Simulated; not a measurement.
# Relaxing Si

These are results of an electronic-structure code, DFT r2SCAN, scalar-relativistic, plane waves, PAW, not measurements.

The start puts Si on the indium (bct) structure type (I4/mmm, No. 139), at a guessed volume.

The final relaxation ran on this input, with the default PAW datasets:

```yaml
crystal:
  lattice:
    - [-1.2867811163, 1.2867811163, 2.1295088016]
    - [1.2867811163, -1.2867811163, 2.1295088016]
    - [1.2867811163, 1.2867811163, -2.1295088016]
  atoms:
    - { symbol: Si, position: [0.0, 0.0, 0.0] }
basis:
  ecutwfc: 500
kpoints:
  mp_grid: { grid: [30, 30, 30] }
hamiltonian:
  xc: r2scan
scf:
  occupations: { method: gaussian, width: 0.1 }
output:
  forces: true
  stress: true
  eigenvalues: true
relax:
  adjacent_minimum: "off"
  f_tol: 0.01
  max_steps: 80
  cell: { stress_tol: 0.05 }
```

It can be run as:

```bash
dft run input.yaml --threads 1 --pin off --backend cpu --events-out ev --progress --plain --runs-dir out  # memory cap (--max-ram) not shown
```

The program printed at the end:

```
SCF converged after 4 iterations
Free energy (F): -638.343181 eV
Harris-Foulkes:  -638.343181 eV  (|F-HF|=8.41e-12)
Internal energy: -638.341389 eV  (E = F + TS)
E sigma→0 (E₀):  -638.342285 eV
Entropy (-TS):   -0.001792 eV (-1.792 meV/atom)
Fermi energy:    10.829822 eV
--- Per-component energies (eV) ---
  E_band       = 18.964489
  E_kinetic    = 41.414480
  E_local      = 3.181228  (includes V_loc(G=0)·N_el)
  E_nonlocal   = 24.316203
  E_hartree    = 0.522571
  E_xc         = -52.211065
  E_vxc        = -51.320031  (∫ρ·V_xc dr)
  E_paw        = -518.942031  (= ΣΔE_a)
  E_vpaw       = -1.956813  (= ΣTr[D̂ρ^β])
  E_aug_tail   = 0.000005  (compensation charges beyond the density's cutoff)
  E_vtau       = 2.284273  (kinetic-family band-sum trace: ∫τ·v_τ [+ j·A + Jᵃ·Aᵃ] dr)
  E_ewald      = -136.546347
  E_core_change = -0.076433  (= ΣΔE_core)
  E_smearing   = -0.001792  (= −TS)
  E_closure    = 0.000000  (closes the sum)
  Σ components = -638.343181   (vs F -638.343181, Δ=0.00e0)
--- Forces (eV/Å), atoms counted from 1 ---
  atom   1  Si     0.00000000     0.00000000     0.00000000
  max |Σ_I F_I| component: 2.00e-32 eV/Å
--- Stress (GPa, compression-positive) ---
       -0.008821       0.000000       0.000000
        0.000000      -0.008821       0.000000
        0.000000       0.000000       0.011302
  P = ⅓ Tr σ = -0.0021 GPa (-0.021 kbar)
--- Relaxed structure (8 steps of the walk, 7 accepted, 1 SCFs on fresh bases) ---
  F+E_penalty+E_count = -638.34318091 eV   max|allowed force component| = 0.000e0 eV/Å   (the final SCF, on the basis selected at the relaxed cell)
  cell:  # Å, volume = 14.3646 Å³
    - [-1.261890, 1.261890, 2.255223]
    - [1.261890, -1.261890, 2.255223]
    - [1.261890, 1.261890, -2.255223]
  atoms:
    - { symbol: Si, position: [0.0, 0.0, 0.0] }
```

Absolute energies hang on the potentials; compare differences alone.

The result has space group I4/mmm (No. 139). Si is coordinated by 4 Si at 2.52 Å and 8 Si at 2.88 Å.

It lies 0.72 eV/atom above the element's standard state at the same level.

The k mesh leaves about 4 meV/atom of noise in metals.

A structure relaxed within its symmetry needn't be a true minimum.

Cost: 4 timed runs behind this needed 1.1 s to 2.7 min of wall time each, on one thread (processor not recorded). Of these: r2SCAN single point, 1.1 s; r2SCAN cell relaxation (2 runs), 7.9 s to 2.7 min each. This isn't a like-for-like benchmark. The program was a development build.
